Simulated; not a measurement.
A trial structure of ZnSe4 was built thus: random cell by space group and Wyckoff sites (Cmmm, No. 65). Its size is a rough estimate.

```
Zn Se
1.0
     3.02349   -4.76914    0.00000
     3.02349    4.76914    0.00000
     0.00000    0.00000    4.97413
Zn Se
1 4
Direct
  0.50000 0.50000 0.50000
  0.74783 0.25217 0.29129
  0.25217 0.74783 0.29129
  0.25217 0.74783 0.70871
  0.74783 0.25217 0.70871
```

Computed with DFT PBE, scalar-relativistic, plane waves, PAW. Cutoff 420 eV, Gaussian smearing, Γ-centred meshes. Cell and atoms relax first on a coarse mesh, the cell is then made exact in the group found at 0.06 to 0.08 Å, and last on a converged mesh; the steps can't lower the symmetry of their start. No spin polarisation.

A guess keeps its type if space group and coordination stay and the shape of the cell changes little (axis ratios within about 15 %, angles within 6°); the volume may change.

**Question.** Does it keep its structure type, or change into something else?

**Answer.** It doesn't keep its type. The symmetry stays Cmmm (No. 65). The volume per atom shrinks by 2.3 %, from 28.7 to 28.0 Å³. The shortest distance goes from 2.08 Å (Se–Se) to 2.29 Å (Se–Se). Counting neighbours within 15 % of an atom's shortest distance, the start has Se 1, Zn 4 and the end Se 2, Zn 4. In detail, at the end around Zn lie 4 Se at 2.53 Å; Se is surrounded by 1 Se at 2.29 Å and 1 Zn at 2.53 Å.

```cif
data_structure
_symmetry_space_group_name_H-M 'Cmmm'
_symmetry_Int_Tables_number 65
_cell_length_a 6.8381
_cell_length_b 7.7347
_cell_length_c 5.2986
_cell_angle_alpha 90.000
_cell_angle_beta 90.000
_cell_angle_gamma 90.000
_cell_volume 280.25
loop_
_atom_site_label
_atom_site_type_symbol
_atom_site_symmetry_multiplicity
_atom_site_Wyckoff_symbol
_atom_site_fract_x
_atom_site_fract_y
_atom_site_fract_z
_atom_site_occupancy
Zn1 Zn 2 c 0.50000 0.00000 0.50000 1
Se1 Se 8 n 0.50000 0.73696 0.21633 1
```

The last run used a 6×6×6 mesh for its 5-atom cell and Gaussian smearing of 0.10 eV. Weakly bound directions are ill-defined at this level, which has no dispersion term. Symmetry constrained the relaxation, so the result can be a saddle point. Another cell of the same search, in C2, lies 172 meV/atom lower, so this cell isn't the stable form at this level.

Cost: 5 of the runs behind this (PBE cell relaxation; inputs of 5 atoms) took 41 s to 5.7 min of wall time each (median 64 s), on one thread of Intel Xeon at 2.7 GHz. Launch command: `dft run input.yaml --threads 1 --pin off --max-ram 2560MiB --backend cpu --events-out ev --progress --plain --runs-dir out`. The hosts were shared with other jobs. The program was a development build.
